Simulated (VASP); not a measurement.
# ZrH (P-3m1) in VASP: relaxation of cell and atoms with PBE

Aim: the relaxation of cell and atoms of ZrH with PBE.

Program: VASP 6.6.1. These are calculated values, not measurements. Logs are shortened: lines on timing, memory, paths and dates and some standing lists are left out, and cuts for length are marked.

## 1. The crystal as given

It takes space group P-3m1 (No. 164, trigonal). The conventional cell has a = 3.250 Å, b = 3.250 Å, c = 5.120 Å, α = 90.00°, β = 90.00°, γ = 120.00°. Zr (site symmetry 3m) has 4 H at 1.92 to 1.98 Å as nearest neighbours. H (site symmetry 3m) has 4 Zr at 1.92 to 1.98 Å as nearest neighbours.

The cell was built by a generator and needn't be a form met in nature.

## 2. Relaxation of cell and atoms, PBE

INCAR

```
PREC = Normal ; ENCUT = 520
EDIFF = 1E-4 ; ISMEAR = 0
SIGMA = 0.15 ; LREAL = False
LASPH = True ; NELM = 60
ALGO = Fast ; ISIF = 3
LWAVE = False ; LCHARG = False
GGA = PE ; IBRION = 2
NSW = 24 ; EDIFFG = -0.08
```

KPOINTS

```
Automatic mesh
0
Gamma
  7 7 4
```

POSCAR

```
ZrH
1.0
    3.2500000000      0.0000000000      0.0000000000
   -1.6250000000      2.8145825600      0.0000000000
    0.0000000000      0.0000000000      5.1200000000
Zr H
2 2
Direct
    0.6666666700      0.3333333300      0.7500000000
    0.3333333300      0.6666666700      0.2500000000
    0.6666666700      0.3333333300      0.3750000000
    0.3333333300      0.6666666700      0.6250000000
```

Potentials or basis: VASP PAW PBE potentials, release 64 (Zr_sv, H).

Command:

```console
> cat potpaw_PBE.64/Zr_sv/POTCAR potpaw_PBE.64/H/POTCAR > POTCAR
> mpirun -np 1 vasp_std > vasp.out
```

OUTCAR:

```text
PREC = Normal
   ENCUT = 520
   EDIFF = 1E-4
   ISMEAR = 0
   LREAL = False
   LASPH = True
   NELM = 60
   ISIF = 3
   GGA = PE
   IBRION = 2
   NSW = 24
   EDIFFG = -0.08

 ion  position               nearest neighbor table
   1  0.667  0.333  0.750-   3 1.92   4 1.98   4 1.98   4 1.98   2 3.17   2 3.17   2 3.17   2 3.17
                             2 3.17   2 3.17
   2  0.333  0.667  0.250-   4 1.92   3 1.98   3 1.98   3 1.98   1 3.17   1 3.17   1 3.17   1 3.17
                             1 3.17   1 3.17
   3  0.667  0.333  0.375-   1 1.92   2 1.98   2 1.98   2 1.98
   4  0.333  0.667  0.625-   2 1.92   1 1.98   1 1.98   1 1.98

  LATTYP: Found a hexagonal cell.
 ALAT       =     3.2500000000
 C/A-ratio  =     1.5753846154

  Lattice vectors:

 A1 = (   3.2500000000,   0.0000000000,   0.0000000000)
 A2 = (  -1.6250000000,   2.8145825600,   0.0000000000)
 A3 = (   0.0000000000,   0.0000000000,   5.1200000000)

Analysis of symmetry for initial positions (statically):
=====================================================================
 Subroutine PRICEL returns:
 Original cell was already a primitive cell.

 Routine SETGRP: Setting up the symmetry group for a
 hexagonal supercell.

 Subroutine GETGRP returns: Found 12 space group operations
 (whereof 12 operations were pure point group operations)
 out of a pool of 24 trial point group operations.

The static configuration has the point symmetry D_3d.

Analysis of symmetry for dynamics (positions and initial velocities):
=====================================================================
 Subroutine PRICEL returns:
 Original cell was already a primitive cell.

 Routine SETGRP: Setting up the symmetry group for a
 hexagonal supercell.

 Subroutine GETGRP returns: Found 12 space group operations
 (whereof 12 operations were pure point group operations)
 out of a pool of 24 trial point group operations.

The dynamic configuration has the point symmetry D_3d.

 Subroutine INISYM returns: Found 12 space group operations
 (whereof 12 operations are pure point group operations),
 and found     1 'primitive' translations

----------------------------------------------------------------------------------------

                                     Primitive cell

  volume of cell :      46.8347

  direct lattice vectors                    reciprocal lattice vectors
     3.250000000  0.000000000  0.000000000     0.307692308  0.177646237  0.000000000
    -1.625000000  2.814582560  0.000000000     0.000000000  0.355292474  0.000000000
     0.000000000  0.000000000  5.120000000     0.000000000  0.000000000  0.195312500

  length of vectors
     3.250000000  3.249999998  5.120000000     0.355292473  0.355292474  0.195312500

  position of ions in fractional coordinates (direct lattice)
     0.666666670  0.333333330  0.750000000
     0.333333330  0.666666670  0.250000000
     0.666666670  0.333333330  0.375000000
     0.333333330  0.666666670  0.625000000

  ion indices of the primitive-cell ions
   primitive index   ion index
                 1           1
                 2           2
                 3           3
                 4           4

----------------------------------------------------------------------------------------

 KPOINTS: Automatic mesh

Automatic generation of k-mesh.
 Grid dimensions read from file:
 generate k-points for:    7    7    4

 Generating k-lattice:

  Cartesian coordinates                     Fractional coordinates (reciprocal lattice)
     0.043956044  0.025378034  0.000000000     0.142857143 -0.000000000  0.000000000
     0.000000000  0.050756068  0.000000000     0.000000000  0.142857143  0.000000000
     0.000000000  0.000000000  0.048828125     0.000000000  0.000000000  0.250000000

  Length of vectors
     0.050756068  0.050756068  0.048828125

  Shift w.r.t. Gamma in fractional coordinates (k-lattice)
     0.000000000  0.000000000  0.000000000

 Subroutine IBZKPT returns following result:
 ===========================================

 Found     28 irreducible k-points:

 Following reciprocal coordinates:
            Coordinates               Weight
  0.000000  0.000000  0.000000      1.000000
  0.142857  0.000000  0.000000      6.000000
  0.285714  0.000000  0.000000      6.000000
  0.428571 -0.000000  0.000000      6.000000
  0.142857  0.142857  0.000000      6.000000
  0.285714  0.142857  0.000000     12.000000
[... 16 lines left out ...]
  0.285714  0.000000  0.500000      6.000000
  0.428571 -0.000000  0.500000      6.000000
 [... further k-points ...]
   k-points           NKPTS =     28   k-points in BZ     NKDIM =     28   number of bands    NBANDS=     17
   number of dos      NEDOS =    301   number of ions     NIONS =      4
   total plane-waves  NPLWV =   9720
   dimension x,y,z NGX =    18 NGY =   18 NGZ =   30
   dimension x,y,z NGXF=    36 NGYF=   36 NGZF=   60
   ions per type =               2   2
   NGX,Y,Z   is equivalent  to a cutoff of   9.21,  9.21,  9.74 a.u.
   NGXF,Y,Z  is equivalent  to a cutoff of  18.41, 18.41, 19.48 a.u.
 SYSTEM =  unknown system
   PREC   = normal    normal or accurate (medium, high low for compatibility)
   ISTART =      0    job   : 0-new  1-cont  2-samecut
   ICHARG =      2    charge: 1-file 2-atom 10-const
   ISPIN  =      1    spin polarized calculation?
   LNONCOLLINEAR =      F non collinear calculations
   LSORBIT =      F    spin-orbit coupling
   LASPH  =      T    aspherical Exc in radial PAW
   ENCUT  =  520.0 eV  38.22 Ry    6.18 a.u.   6.04  6.04  9.52*2*pi/ulx,y,z
   NELM   =     60;   NELMIN=  2; NELMDL= -5     # of ELM steps
   EDIFF  = 0.1E-03   stopping-criterion for ELM
   LREAL  =      F    real-space projection
   EDIFFG = -.8E-01   stopping-criterion for IOM
   NSW    =     24    number of steps for IOM
   IBRION =      2    ionic relax: 0-MD 1-quasi-New 2-CG
   NFREE  =      1    steps in history (QN), initial steepest desc. (CG)
   ISIF   =      3    stress and relaxation
   ISYM   =      2    0-nonsym 1-usesym 2-fastsym
   POTIM  = 0.5000    time-step for ionic-motion
   TEBEG  =    0.0;   TEEND  =   0.0 temperature during run
   PSTRESS=    0.0 pullay stress
   NELECT =      26.0000    total number of electrons
   NUPDOWN=      -1.0000    fix difference up-down
   EMIN   =  10.00;   EMAX   =-10.00  energy-range for DOS
   EFERMI =   0.00;   METHOD = LEGACY
   ISMEAR =     0;   SIGMA  =   0.15  broadening in eV -4-tet -1-fermi 0-gaus
   EFERMI_NEDOS =   21; number of points for ismear=-14 and -15
   IALGO  =     68    algorithm
   IMIX   =      4    mixing-type and parameters
     AMIX     =   0.40;   BMIX     =  1.00
     AMIX_MAG =   1.60;   BMIX_MAG =  1.00
  volume/ion in A,a.u.               =      11.71        79.01
  Fermi-wavevector in a.u.,A,eV,Ry     =   1.345479  2.542586 24.630804  1.810313
  Thomas-Fermi vector in A             =   2.473388
   LORBIT       =      0    0 simple, 1 ext, 2 COOP (PROOUT), +10 PAW based schemes
   GGA     = PE    functional components
   LHFCALC =     F    Hartree Fock is set to
   AEXX    =    0.0000 exact exchange contribution
   IVDW    =     0    specifies the selected vdW correction
   LEPSILON=     F    determine dielectric tensor
   LRPA    =     F    only Hartree local field effects (RPA)
 conjugate gradient relaxation of ions
 non-spin polarized calculation
 RMM-DIIS sequential band-by-band and
 Gauss-broadening in eV      SIGMA  =   0.15
  energy-cutoff  :      520.00
  volume of cell :       46.83
 maximum number of plane-waves:      1278
   NGX = 13   NGY = 13   NGZ = 19

--------------------------------------- Ionic step        1  -------------------------------------------

 number of electron      25.9999990 magnetization

 Free energy of the ion-electron system (eV)
  ---------------------------------------------------
  ext. energy  EPLUGINS =         0.00000000
  ---------------------------------------------------
  free energy    TOTEN  =       -24.57364917 eV

  energy without entropy =      -24.52547071  energy(sigma->0) =      -24.54955994

------------------------ aborting loop because EDIFF is reached ----------------------------------------

  FORCE on cell =-STRESS in cart. coord.  units (eV):
  Direction    XX          YY          ZZ          XY          YZ          ZX
  --------------------------------------------------------------------------------------
  -------------------------------------------------------------------------------------
  Total        3.7101105      3.7101105      8.8996766      0.0000000      0.0000000      0.0000000
  in kB      126.9200129    126.9200127    304.4510613      0.0000000      0.0000000      0.0000000
  external PRESSURE =     186.0970290 kB  Pullay stress =       0.0000000 kB
[... 95 lines left out ...]
  FREE ENERGIE OF THE ION-ELECTRON SYSTEM (eV)
  ---------------------------------------------------
  free  energy   TOTEN  =       -25.1118037873 eV

  energy  without entropy=      -25.0773474881  energy(sigma->0) =      -25.09457564

[... ionic steps 4 to 8 ...]

--------------------------------------- Ionic step        9  -------------------------------------------

 number of electron      25.9999995 magnetization

------------------------ aborting loop because EDIFF is reached ----------------------------------------

  FORCE on cell =-STRESS in cart. coord.  units (eV):
  Direction    XX          YY          ZZ          XY          YZ          ZX
  --------------------------------------------------------------------------------------
  -------------------------------------------------------------------------------------
  Total        0.1657415      0.1657415      0.0460165     -0.0000000      0.0000000      0.0000000
  in kB        5.1156991      5.1156991      1.4203231     -0.0000000      0.0000000      0.0000000
  external PRESSURE =       3.8839071 kB  Pullay stress =       0.0000000 kB
[... 61 lines left out ...]
  energy  without entropy=      -25.1818837927  energy(sigma->0) =      -25.19299837

--------------------------------------- Ionic step       11  -------------------------------------------

 number of electron      25.9999994 magnetization

 Free energy of the ion-electron system (eV)
  ---------------------------------------------------
  ext. energy  EPLUGINS =         0.00000000
  ---------------------------------------------------
  free energy    TOTEN  =       -25.20403555 eV

  energy without entropy =      -25.18183845  energy(sigma->0) =      -25.19293700

 E-fermi :   8.3400     XC(G=0): -11.0602

 val. band max:        8.2618956537   @ k =   0.1429   0.1429   0.5000
 cond. band min:       8.3469335371   @ k =   0.1429   0.0000   0.0000
 fundamental gap:      0.0850378834
 Fermi energy:         8.3400471011

 k-point     1 :       0.0000    0.0000    0.0000
  band No.  band energies     occupation
      1     -40.5844      2.00000
      2     -40.5009      2.00000
      3     -18.9843      2.00000
      4     -18.3076      2.00000
      5     -18.2623      2.00000
      6     -18.2623      2.00000
[... 9 lines left out ...]
     16       9.4901      0.00000
     17      10.5950      0.00000
[... 443 lines left out ...]
      1     -40.4721      2.00000
      2     -40.4563      2.00000
      3     -18.9703      2.00000
      4     -18.9335      2.00000
      5     -18.5001      2.00000
      6     -18.4330      2.00000
[... 9 lines left out ...]
     16      10.5238      0.00000
     17      11.7716      0.00000

 [... further k-points ...]

------------------------ aborting loop because EDIFF is reached ----------------------------------------

  FORCE on cell =-STRESS in cart. coord.  units (eV):
  Direction    XX          YY          ZZ          XY          YZ          ZX
  --------------------------------------------------------------------------------------
  -------------------------------------------------------------------------------------
  Total        0.1659956      0.1659956      0.1082797     -0.0000000     -0.0000000     -0.0000000
  in kB        5.1329724      5.1329724      3.3482611     -0.0000000     -0.0000000     -0.0000000
  external PRESSURE =       4.5380686 kB  Pullay stress =       0.0000000 kB
[... 19 lines left out ...]
  FREE ENERGIE OF THE ION-ELECTRON SYSTEM (eV)
  ---------------------------------------------------
  free  energy   TOTEN  =       -25.2040355474 eV

  energy  without entropy=      -25.1818384500  energy(sigma->0) =      -25.19293700

 reached required accuracy - stopping structural energy minimisation
```

It took 53 s on 1 thread of Intel Xeon 6975P-C (Granite Rapids), shared host; peak memory 0.13 GiB.

Results:

```
Free energy                            : -25.2040 eV
Relaxed volume                         : 12.95 Å³/atom
Relaxed cell                           : a = 3.246 Å, b = 3.246 Å, c = 5.679 Å, α = 90.00°, β = 90.00°, γ = 120.00°
Space group after relaxing (to 0.05 Å) : P-3m1 (No. 164)
Energy gained by relaxing              : 157.6 meV/atom
Ionic steps                            : 11
Pressure after relaxing                : 0.5 GPa
Largest force after relaxing           : 0.077 eV/Å
Band gap on the k mesh                 : none (metal or under the smearing width)
```

Forces in eV/Å, atoms in the order of the input:
```
Zr   0.000  0.000 -0.077
Zr   0.000  0.000  0.077
H    0.000  0.000 -0.009
H    0.000  0.000  0.009
```

Stress tensor (GPa, compression positive):
```
0.51 0.00 0.00
0.00 0.51 0.00
0.00 0.00 0.33
```

Step by step:
| step | energy change (eV) | largest force (eV/Å) | pressure (GPa) | volume (Å³) |
| --- | --- | --- | --- | --- |
| 1 | 0.0000 | 2.2199 | 18.61 | 46.83 |
| 2 | -0.4500 | 0.3391 | -7.62 | 56.61 |
| 3 | -0.5382 | 0.2499 | -1.80 | 53.28 |
| 4 | -0.5805 | 0.3287 | -0.41 | 52.54 |
| 5 | -0.5911 | 0.3924 | 1.16 | 51.83 |
| 6 | -0.6081 | 0.3012 | -0.01 | 52.26 |
| 7 | -0.6151 | 0.1864 | -1.29 | 52.74 |
| 8 | -0.6294 | 0.1026 | 0.03 | 52.08 |
| 9 | -0.6304 | 0.0875 | 0.39 | 51.91 |
| 10 | -0.6305 | 0.0849 | 0.07 | 51.88 |
| 11 | -0.6304 | 0.0770 | 0.45 | 51.81 |

Final structure:
```xyz
4
Lattice="3.2457 0.0000 0.0000 -1.6229 2.8109 0.0000 0.0000 0.0000 5.6792" Properties=species:S:1:pos:R:3 pbc="T T T"
Zr    1.6229    0.9370    4.3634
Zr    0.0000    1.8739    1.3158
H     1.6229    0.9370    2.2447
H     0.0000    1.8739    3.4345
```

Caveat: the relaxation stopped at a loose force limit of 0.08 eV/Å, so its end isn't a converged minimum.
